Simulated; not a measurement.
## What DFT gives for MgGa₇P₈

```yaml
crystal:
  lattice:
    - [0.00000, 5.40896, 5.40896]
    - [5.40896, 0.00000, 5.40896]
    - [5.40896, 5.40896, 0.00000]
  atoms:
    - { symbol: Mg, position: [0.00000, 0.00000, 0.00000] }
    - { symbol: Ga, position: [0.00000, 0.00000, 0.50000] }
    - { symbol: Ga, position: [0.00000, 0.50000, 0.00000] }
    - { symbol: Ga, position: [0.00000, 0.50000, 0.50000] }
    - { symbol: Ga, position: [0.50000, 0.00000, 0.00000] }
    - { symbol: Ga, position: [0.50000, 0.00000, 0.50000] }
    - { symbol: Ga, position: [0.50000, 0.50000, 0.00000] }
    - { symbol: Ga, position: [0.50000, 0.50000, 0.50000] }
    - { symbol: P, position: [0.12711, 0.12711, 0.12711] }
    - { symbol: P, position: [0.12711, 0.12711, 0.61866] }
    - { symbol: P, position: [0.12711, 0.61866, 0.12711] }
    - { symbol: P, position: [0.12500, 0.62500, 0.62500] }
    - { symbol: P, position: [0.61866, 0.12711, 0.12711] }
    - { symbol: P, position: [0.62500, 0.12500, 0.62500] }
    - { symbol: P, position: [0.62500, 0.62500, 0.12500] }
    - { symbol: P, position: [0.62500, 0.62500, 0.62500] }
```

Level: r2SCAN, collinear spin; 500 eV; 4×4×4 Γ-centred mesh; fermi-dirac occupations (width 0.1 eV); the program, fixed geometry.

The state carries no moments; the state need not be the lowest.

(1) Where is the largest force?

(2) Is there a gap?

(3) What is the formation energy?

(4) Which element gives electrons and which takes them?

Origin: a cell with a point defect, so it need not be a known compound.

Answers

(1) The largest is on P11 (and as large on other atoms): 0.48 eV/Å, components (-0.28, 0.28, -0.28). It makes 71° with the line to a nearest neighbour, Ga4 at 2.33 Å.

(2) It is a metal, with about 4 states/eV a cell as the mean within 0.25 eV of the Fermi level, mostly P p (89 %).

(3) -0.45 eV an atom against the elements' usual phases (free molecules for gases, crystals otherwise, with no correction for O₂ or N₂), so it is bound against them; other compounds may still compete. Relaxing would lower it.

(4) Bader charges in e: Mg +1.60, Ga +0.90, P -1.09 to -0.88. In the mean Mg gives up most and P takes most.

Run time: the run behind this (16 atoms in its input) took 2.6 min (wall time) on 2 threads (processor not recorded). The program was a development build.
